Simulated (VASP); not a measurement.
# Rh, band structure: which settings are enough?

Rh, Fm-3m (no. 225), 1 atom in the cell. LDA; PAW potentials Rh_pv (LDA set). VASP 6.6.1.

Wanted: band energies at the path's corners within 0.1 eV.

What the run is for: bands; Route: KPOINTS_OPT.

Caution: the series after EDIFF ran at its loose choice, so their scatter is partly unfinished convergence.

Band energies at the path's corners: the two highest filled and two next bands alone, counted from the Fermi level of the mesh, whose own shifts they hold.

POSCAR:
```
Rh
1.0
    0.0000000000      1.8978500000      1.8978500000
    1.8978500000      0.0000000000      1.8978500000
    1.8978500000      1.8978500000      0.0000000000
Rh
1
Direct
    0.0000000000      0.0000000000      0.0000000000
```

The series start from Plane-wave cutoff (eV): 280; Smearing width (eV): 0.1; k-point mesh: 14 × 14 × 14; Electronic threshold (eV): 1e-6; Precision mode (PREC): Accurate; Bands in all (NBANDS): 22; Highest l that the mixer handles (LMAXMIX): 4. Each series keeps the choices made before it, and each single choice may use up half of a tolerance.

## Plane-wave cutoff (eV)

| Plane-wave cutoff (eV) | Band energies at the path's corners, largest deviation (eV) | Time (s) |
|---|---|---|
| 200 | 0.25 | 5.8 |
| 240 | 0.07 | 7.2 |
| 280 | 0.02 | 9.3 |
| 320 | 0.01 | 10 |
| 390 | 0.00 | 14 |
| 490 (reference) | 0.00 | 17 |

Chosen: 280, the loosest value from which every tighter one stays within half of the tolerance.

## Smearing width (eV)

| Smearing width (eV) | Band energies at the path's corners, largest deviation (eV) | Time (s) |
|---|---|---|
| 0.4 | 0.06 | 9.6 |
| 0.3 | 0.05 | 9.8 |
| 0.2 | 0.03 | 10 |
| 0.15 | 0.02 | 9.9 |
| 0.1 | 0.01 | 9.3 |
| 0.05 (reference) | 0.00 | 10 |

Chosen: 0.2.

These runs use the 14 × 14 × 14 mesh, and narrower widths need denser meshes.

## k-point mesh

| k-point mesh | Band energies at the path's corners, largest deviation (eV) | Time (s) |
|---|---|---|
| 5 × 5 × 5 | 0.31 | 4.7 |
| 7 × 7 × 7 | 0.07 | 5.3 |
| 9 × 9 × 9 | 0.09 | 5.8 |
| 11 × 11 × 11 | 0.02 | 7.3 |
| 14 × 14 × 14 | 0.02 | 10 |
| 16 × 16 × 16 | 0.01 | 12 |
| 20 × 20 × 20 (reference) | 0.00 | 17 |

Chosen: 11 × 11 × 11.

## Electronic threshold (eV)

| Electronic threshold (eV) | Band energies at the path's corners, largest deviation (eV) | Time (s) |
|---|---|---|
| 0.001 | 0.00 | 5.3 |
| 0.0001 | 0.00 | 5.9 |
| 1e-5 | 0.00 | 6.2 |
| 1e-6 | 0.00 | 7.3 |
| 1e-7 (reference) | 0.00 | 7.4 |

Chosen: 0.001.

## Precision mode (PREC)

| Precision mode (PREC) | Band energies at the path's corners, largest deviation (eV) | Time (s) |
|---|---|---|
| SingleN | 0.00 | 3.5 |
| Normal | 0.00 | 3.7 |
| Accurate (reference) | 0.00 | 5.3 |

Chosen: SingleN.

## Bands in all (NBANDS)

| Bands in all (NBANDS) | Band energies at the path's corners, largest deviation (eV) | Time (s) |
|---|---|---|
| 13 | 0.00 | 2.3 |
| 14 | 0.00 | 2.3 |
| 15 | 0.00 | 2.5 |
| 17 | 0.00 | 2.9 |
| 22 | 0.00 | 3.5 |
| 32 (reference) | 0.00 | 5.0 |

Chosen: 13.

## Highest l that the mixer handles (LMAXMIX)

| Highest l that the mixer handles (LMAXMIX) | Band energies at the path's corners, largest deviation (eV) | Time (s) |
|---|---|---|
| 2 | 0.00 | 2.4 |
| 4 | 0.00 | 2.3 |
| 6 (reference) | 0.00 | 2.6 |

Chosen: 2.

## All choices together

| Input | Band energies at the path's corners, largest deviation (eV) | Time (s) |
|---|---|---|
| the program's defaults (naive) | 0.28 | 1.7 |
| chosen settings | 0.02 | 2.4 |
| reference settings throughout | 0.00 | 52 |

The tolerance is met.

## The input

INCAR:
```
SYSTEM = Rh
  GGA = CA
  ISMEAR = 1
  SIGMA = 0.2
  LWAVE = .False.
  LCHARG = .False.
  NBANDS = 13
  PREC = SingleN
  LASPH = .True.
  LREAL = .False.
  ALGO = Normal
  EDIFF = 0.001
  NELM = 120
  GGA_COMPAT = .False.
  ENCUT = 280
  LMAXMIX = 2
```

KPOINTS:
```
Automatic mesh
0
Gamma
  11 11 11
  0 0 0
```

KPOINTS_OPT:
```
path GXWKGLUWLK,UX
12
line-mode
reciprocal
 0.0000000000  0.0000000000  0.0000000000  G
 0.5000000000  0.0000000000  0.5000000000  X

 0.5000000000  0.0000000000  0.5000000000  X
 0.5000000000  0.2500000000  0.7500000000  W

 0.5000000000  0.2500000000  0.7500000000  W
 0.3750000000  0.3750000000  0.7500000000  K

 0.3750000000  0.3750000000  0.7500000000  K
 0.0000000000  0.0000000000  0.0000000000  G

 0.0000000000  0.0000000000  0.0000000000  G
 0.5000000000  0.5000000000  0.5000000000  L

 0.5000000000  0.5000000000  0.5000000000  L
 0.6250000000  0.2500000000  0.6250000000  U

 0.6250000000  0.2500000000  0.6250000000  U
 0.5000000000  0.2500000000  0.7500000000  W

 0.5000000000  0.2500000000  0.7500000000  W
 0.5000000000  0.5000000000  0.5000000000  L

 0.5000000000  0.5000000000  0.5000000000  L
 0.3750000000  0.3750000000  0.7500000000  K

 0.6250000000  0.2500000000  0.6250000000  U
 0.5000000000  0.0000000000  0.5000000000  X
```

Commands:
```
cat potpaw_LDA.64/Rh_pv/POTCAR > POTCAR
mpirun -np 1 vasp_std > vasp.out
```

The chosen input took VASP 6.6.1 2.4 s on 1 core (AMD EPYC 9R45 (Zen 5)), a shared host.

## An input that fails: too few electronic steps

It ends without the result that was asked for.

Changes against the starting input:
```
- NELM = 120
+ NELM = 6
```
